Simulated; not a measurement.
Runs of the program on IrS2. Symmetry: R-3m, No. 166, trigonal system. The conventional cell has a = 3.636 Å, b = 3.636 Å, c = 16.492 Å, α = 90.00°, β = 90.00°, γ = 120.00°. Ir (site symmetry -3m) has 6 S at 2.49 Å as nearest neighbours. Around S (site symmetry 3m) lie 3 Ir at 2.49 Å. The cell was built by a generator and needn't be a form met in nature.

| spin | U | fixed moment (μB) | gap on the mesh (eV) | pressure (GPa) | moment (μB) | largest force (eV/Å) |
| --- | --- | --- | --- | --- | --- | --- |
| collinear, ferromagnetic start | Ir d U = 5 eV | - | none | (a) | 0.00 | 1.55 |
| non-collinear, random start | Ir d U = 6 eV | - | none | -11.9 | 0.00 | 1.49 |
| collinear, program default start | Ir d U = 6 eV | - | none | -11.9 | 0.00 | 1.49 |
| collinear, program default start, total moment locked | Ir d U = 6 eV | 0.0 | - | - | - | 1.49 |

Alike in all rows: task single point; level PBE+U; potentials or basis all-electron LAPW, scalar-relativistic; cell as given; k mesh 6 × 6 × 6; cutoff (eV) 236; smearing gaussian 0.05 eV; basis error allowed 0.002 eV/atom.

Task: Estimate the missing entries.

Result: (a) -12.3.

Caveats: the k mesh is thin for a metal, which can move the energy by tens of meV per atom; U is the effective U less J, on atomic orbitals that reach past the spheres; forces of over 1 eV/Å show positions far from the minimum, so gaps and moduli don't describe the material at rest; the starting moments weren't kept (some runs); the total moment is fixed, so each spin has its own Fermi level (some runs).

A k mesh can miss the band edges, and the runs leave out spin-orbit coupling on Ir.

A gap of «none» marks a metal or a gap under the smearing width.

Time and hardware: 4 timed runs behind this (PBE+U single point; inputs of 3 atoms) took 23 s to 2.8 min of wall time each, on 2 threads of Arm Neoverse V2. Launch command: `dft run input.yaml --threads 2 --pin off --max-ram 6144MiB --backend cpu --events-out ev --progress --plain --runs-dir out`. The hosts were shared, so the times are rough. The program was a development build.
